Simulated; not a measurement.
Theory: DFT PBE, scalar-relativistic, plane waves, PAW. Cutoff 420 eV, Γ-centred meshes of about 0.25 Å⁻¹ or finer for metals and 0.3 Å⁻¹ for insulators (2π included), Gaussian smearing. No spin polarisation.

Temperature and zero-point effects are left out.

Two forms of SiB6 were relaxed alike.

1.

```
Si B
1.0
     4.67952    0.00000    0.00000
    -2.33976    4.05258    0.00000
     0.00000    0.00000    3.13379
Si B
1 6
Direct
  0.00000 0.00000 0.00000
  0.20641 0.79358 0.50000
  0.20641 0.41283 0.50000
  0.58717 0.79358 0.50000
  0.79358 0.20641 0.50000
  0.79358 0.58717 0.50000
  0.41283 0.20641 0.50000
```

2.

```
Si B
1.0
     3.38457    0.00000    0.00000
    -1.69228    2.93112    0.00000
     0.00000    0.00000    6.57195
Si B
1 6
Cartesian
  0.0000 0.0000 0.0000
  1.6923 0.0000 1.5459
  -0.8461 1.4656 1.5459
  0.8461 1.4656 1.5459
  -0.8461 1.4656 5.0261
  1.6923 0.0000 5.0261
  0.8461 1.4656 5.0261
```

Task: Which form is favoured at zero pressure, and by what margin per atom?

Result: Cell 2 is lower, by 54 meV/atom. Cell 1 has space group P6/mmm (No. 191), 8.5 Å³/atom and no gap on its mesh; cell 2 has space group P6/mmm (No. 191), 9.3 Å³/atom and no gap. Cell 1 and cell 2 both hold B–B nets. Even the lower one lies +0.55 eV/atom against the reference forms of the elements (uncorrected), so neither is stable at this level. In cell 1, around Si lie 12 B at 2.29 Å; B has 2 B at 1.67 Å, 2 B at 1.78 Å and 2 Si at 2.29 Å. In cell 2, Si is surrounded by 12 B at 2.29 Å; B has 4 B at 1.69 Å and 2 Si at 2.29 Å. Both come from trial cells of a structure search, whose lowest cell (R3m, 10.6 Å³/atom) lies 248 meV/atom below the lower of the two. The part of the Crystallography Open Database at hand lists SiB6 in space group No. 221, which no cell shown has.

Weakly bound directions are ill-defined at this level, which has no dispersion term (P6/mmm at 9.3 Å³/atom), and this can change margins and order among such cells. With atoms moved at random, cell 2 ended within 5 meV/atom of its own energy, in a cell of lower symmetry. Other cells relaxed within their symmetry can be saddle points. Some structure types and database cells were kept out of the candidates from the start, so a known form may be missing.

Timing: 3 of the runs behind this (PBE cell relaxation; inputs of 7 atoms) took 12 to 53 s of wall time each, on one thread of Intel Xeon at 2.7 GHz. Launch command: `dft run input.yaml --threads 1 --pin off --max-ram 2560MiB --backend cpu --events-out ev --progress --plain --runs-dir out`. The hosts were shared with other jobs. The program was a development build.
